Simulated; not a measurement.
Level of theory: DFT PBE, scalar-relativistic, plane waves, PAW. All cells share a 420 eV cutoff and Γ-centred k meshes spaced at most about 0.3 Å⁻¹ (2π included). No spin polarisation.

Temperature and zero-point effects are left out.

Two forms of MgPtS3 were relaxed alike.

A.

```
Mg Pt S
1.0
     3.14151    1.81375    5.58026
    -3.14151    1.81375    5.58026
     0.00000   -3.62750    5.58026
Mg Pt S
2 2 6
Cartesian
  0.0000 0.0000 14.4359
  0.0000 0.0000 2.3048
  0.0000 0.0000 11.0266
  0.0000 0.0000 5.7142
  -2.0764 -0.2500 6.9176
  1.2547 -1.6732 6.9176
  0.8217 1.9232 6.9176
  2.0764 0.2500 9.8231
  -0.8217 -1.9232 9.8231
  -1.2547 1.6732 9.8231
```

B.

```
Mg Pt S
1.0
     3.11581    1.79891    6.14913
    -3.11581    1.79891    6.14913
     0.00000   -3.59782    6.14913
Mg Pt S
2 2 6
Cartesian
  0.0000 0.0000 9.2237
  0.0000 0.0000 0.0000
  0.0000 0.0000 6.0321
  0.0000 0.0000 12.4153
  -1.0182 1.6567 10.9896
  -0.9257 -1.7101 10.9896
  1.9439 0.0534 10.9896
  1.0182 -1.6567 7.4578
  0.9257 1.7101 7.4578
  -1.9439 -0.0534 7.4578
```

**Question.** Which would you expect to be lower, and how large is the difference?

**Answer.** B is lower, by 62 meV/atom. A has the ilmenite type, space group R-3 (No. 148), 19.1 Å³/atom and a gap of 1.21 eV on its mesh; B has space group R-3 (No. 148), 20.7 Å³/atom and a gap of 1.65 eV. The lower one is the more open, so pressure narrows the difference. In A, around Mg lie 3 S at 2.52 Å and 3 S at 2.71 Å; around Pt lie 6 S at 2.40–2.41 Å; S has 2 Pt at 2.40–2.41 Å, 1 Mg at 2.52 Å and 1 Mg at 2.71 Å. In B, Mg on its first site has 6 S at 2.63 Å and 2 Pt at 3.19 Å; around Pt lie 6 S at 2.41–2.42 Å and 1 Mg at 3.19 Å; S is surrounded by 2 Pt at 2.41–2.42 Å and 2 Mg at 2.55–2.63 Å; 1 more site not described. Both come from invented guesses.

These runs have no spin–orbit coupling, which can matter for Pt. Kohn–Sham gaps at this level usually fall short of measured ones. Cells relaxed within their symmetry can be saddle points.
